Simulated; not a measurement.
**What a trial cell of Ca2InN relaxes into**

Theory: DFT PBE, scalar-relativistic, plane waves, PAW. Cutoff 420 eV, Γ-centred k mesh, Gaussian smearing, no spin polarisation in the final step.

Ca2InN was placed on the chalcopyrite structure type (I-42d, No. 122), with In in place of Fe, N in place of Cu, Ca in place of S, at a guessed volume.

```yaml
crystal:
  lattice:
    - [-2.87246, 2.87246, 5.66046]
    - [2.87246, -2.87246, 5.66046]
    - [2.87246, 2.87246, -5.66046]
  atoms:
    - { symbol: Ca, position: [0.37500, 0.38240, 0.50740] }
    - { symbol: Ca, position: [0.61760, 0.12500, 0.99260] }
    - { symbol: Ca, position: [0.87500, 0.86760, 0.49260] }
    - { symbol: Ca, position: [0.13240, 0.62500, 0.00740] }
    - { symbol: In, position: [0.50000, 0.50000, 0.00000] }
    - { symbol: In, position: [0.25000, 0.75000, 0.50000] }
    - { symbol: N, position: [0.00000, 0.00000, 0.00000] }
    - { symbol: N, position: [0.75000, 0.25000, 0.50000] }
```

Cell and atoms relax at zero pressure; the relaxation can't lower the symmetry of the start. After a coarse first stage the cell is made exact in the group found at 0.06 Å.

The zero of energy is the elements' standard structures at the same level (N₂ as a molecule); no fitted shifts are applied.

Problem. Which crystal results?

Solution. It keeps I-42d (No. 122), but not the shape of the type it started on. Conventional cell: a = 7.065 Å, c = 8.701 Å. Ca has 2 N at 2.25 Å; In is coordinated by 4 Ca at 3.37 Å and 4 Ca at 3.81 Å (next In at 4.15 Å); around N lie 4 Ca at 2.25 Å.

```cif
data_structure
_symmetry_space_group_name_H-M 'I-42d'
_symmetry_Int_Tables_number 122
_cell_length_a 7.0649
_cell_length_b 7.0649
_cell_length_c 8.7008
_cell_angle_alpha 90.000
_cell_angle_beta 90.000
_cell_angle_gamma 90.000
_cell_volume 434.29
loop_
_atom_site_label
_atom_site_type_symbol
_atom_site_symmetry_multiplicity
_atom_site_Wyckoff_symbol
_atom_site_fract_x
_atom_site_fract_y
_atom_site_fract_z
_atom_site_occupancy
Ca1 Ca 8 d 0.12445 0.25000 0.12500 1
In1 In 4 b 0.00000 0.00000 0.50000 1
N1 N 4 a 0.00000 0.00000 0.00000 1
```

Problem. What are its volume, energy, density and gap?

Solution. The volume per atom is 27.14 Å³, the density is 3.20 g/cm³ and the energy over the elements is -0.36 eV/atom. The gap on the 8×8×8 mesh is 0 eV (a metal).

The final run used a 8×8×8 mesh on its 8-atom cell and 0.10 eV smearing. For metals, differences of a few meV/atom aren't resolved. A structure relaxed within its symmetry needn't be a true minimum.

Cost: 3 runs of about 5.5 core-minutes in all, on Intel Xeon 6975P-C (Granite Rapids) (shared hosts).